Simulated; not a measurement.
Method: DFT PBE, scalar-relativistic, plane waves, PAW. All cells share a 420 eV cutoff and Γ-centred k meshes spaced at most about 0.3 Å⁻¹ (about 0.25 or finer for metals, 2π included). Spin is collinear in cells that carry moments; the others ran without spin or lost their moments.

Temperature and zero-point effects are left out.

**Question.** Order these relaxed structures of Ba4Nb by energy, lowest first, with the energy over the lowest of them.
A.
(no moments)
Space group Pm-3m (No. 221). a = 6.316 Å, b = 6.316 Å, c = 6.316 Å, α = 90.00°, β = 90.00°, γ = 90.00°
| atom | site | symmetry | x | y | z |
| --- | --- | --- | --- | --- | --- |
| Ba | 3c | 4/mm.m | 0.0000 | 0.5000 | 0.5000 |
| Ba | 1a | m-3m | 0.0000 | 0.0000 | 0.0000 |
| Nb | 1b | m-3m | 0.5000 | 0.5000 | 0.5000 |

B.
(parallel moments up to 1.3 μB)
Space group I4/mmm (No. 139). a = 6.397 Å, b = 6.397 Å, c = 12.399 Å, α = 90.00°, β = 90.00°, γ = 90.00°
| atom | site | symmetry | x | y | z |
| --- | --- | --- | --- | --- | --- |
| Ba | 4e | 4mm | 0.0000 | 0.0000 | 0.2591 |
| Ba | 4c | mmm. | 0.0000 | 0.5000 | 0.0000 |
| Nb | 2a | 4/mmm | 0.0000 | 0.0000 | 0.0000 |

**Answer.** B (0 meV/atom), A (26 meV/atom). Counting all near atoms (those within 1.25 times the shortest distance at each site; a plus sign parts nearer from farther groups; a slash parts the counts of unlike sites): B has Ba 1/2, Nb 6; A has Ba 2/12+8, Nb 6. Both come from invented guesses. Even the lowest of the cells shown lies +0.61 eV/atom against the elements.

The k mesh leaves some 4 meV/atom of noise in the energy of each metallic cell. Another magnetic order may lie lower. Cells relaxed within their symmetry can be saddle points. Some structure types and database cells were kept out of the candidates from the start, so a known form may be missing.
